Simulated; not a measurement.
What a trial cell of SbO₄ relaxes into

The calculation used DFT PBE, scalar-relativistic, plane waves, PAW. Cutoff 420 eV, Gaussian smearing, Γ-centred meshes. Cell and atoms relax first on a coarse mesh, the cell is then made exact in the group found at 0.06 to 0.08 Å, and last on a converged mesh; the steps can't lower the symmetry of their start. No spin polarisation.

The cell of SbO₄ is invented: species swapped into a database cell of OsO4 (C2, No. 5), with Sb on the Os sites. Lengths were set from tabulated atomic sizes, so they are only a guess.

```
Sb O
1.0
     4.43801   -2.31637    0.00000
     4.43801    2.31637    0.00000
    -2.27811    0.00000    4.30260
Sb O
1 4
Direct
  0.00000 0.00000 0.00000
  0.92000 0.34000 0.93000
  0.66000 0.08000 0.07000
  0.32000 0.90000 0.31000
  0.10000 0.68000 0.69000
```

The zero of energy is the elements' standard structures at the same level (O₂ as a molecule); no fitted shifts are applied.

**Question.** Which structure results?

**Answer.** The symmetry goes from C2 (No. 5) to C2/m (No. 12). The volume per atom shrinks by 17.1 %, from 17.7 to 14.7 Å³. The shortest distance goes from 1.66 Å (Sb–O) to 1.34 Å (O–O). The end is written in a standard setting, so origin, axes and order of atoms can differ from the start's. Conventional cell: a = 5.495 Å, b = 5.459 Å, c = 4.979 Å, β = 100.7°. Sb has 4 O at 1.94 Å and 2 O at 2.16 Å; O on a site of symmetry -1 has 2 Sb at 1.94 Å; O on a site of symmetry m has 1 O at 1.34 Å and 1 Sb at 2.16 Å.

```xyz
5
Lattice="2.7475 -2.7297 0.0000 2.7475 2.7297 0.0000 -0.9276 0.0000 4.8918" Properties=species:S:1:pos:R:3 pbc="T T T"
Sb    0.0000    0.0000    0.0000
O     1.3738    1.3649    0.0000
O     1.3738   -1.3649    0.0000
O     0.1375    0.0000    2.1527
O     4.4300    0.0000    2.7392
```

**Question.** Give its energy and gap.

**Answer.**

- Formation energy: −0.51 eV/atom
- Gap on the 8×8×6 mesh of the 5-atom cell: 0 eV (a metal)

The last run used Gaussian smearing of 0.10 eV. Spin–orbit coupling, which can matter for Sb, is left out. An odd number of electrons in the primitive cell allows no gap without spin; a larger cell or a magnetic state could open one. The cell is a metal run without spin; a magnetic state may lie lower. A later test with randomly moved atoms came back to the same energy, though modes that don't fit the test's cell weren't probed. Another cell of the same search, in Pnnm, lies 50 meV/atom lower, so this cell isn't the stable form at this level.

Cost: 4 of the runs behind this (inputs of 5 to 10 atoms; 1 unconverged or failed) lasted 81 s to 11 min of wall time each, on one thread of Intel Xeon Platinum 8259CL (Skylake/Cascade Lake). Launch command: `dft run input.yaml --threads 1 --pin off --max-ram 2560MiB --backend cpu --events-out ev --progress --plain --runs-dir out`. The hosts were shared, so the times are rough. The program was a development build.
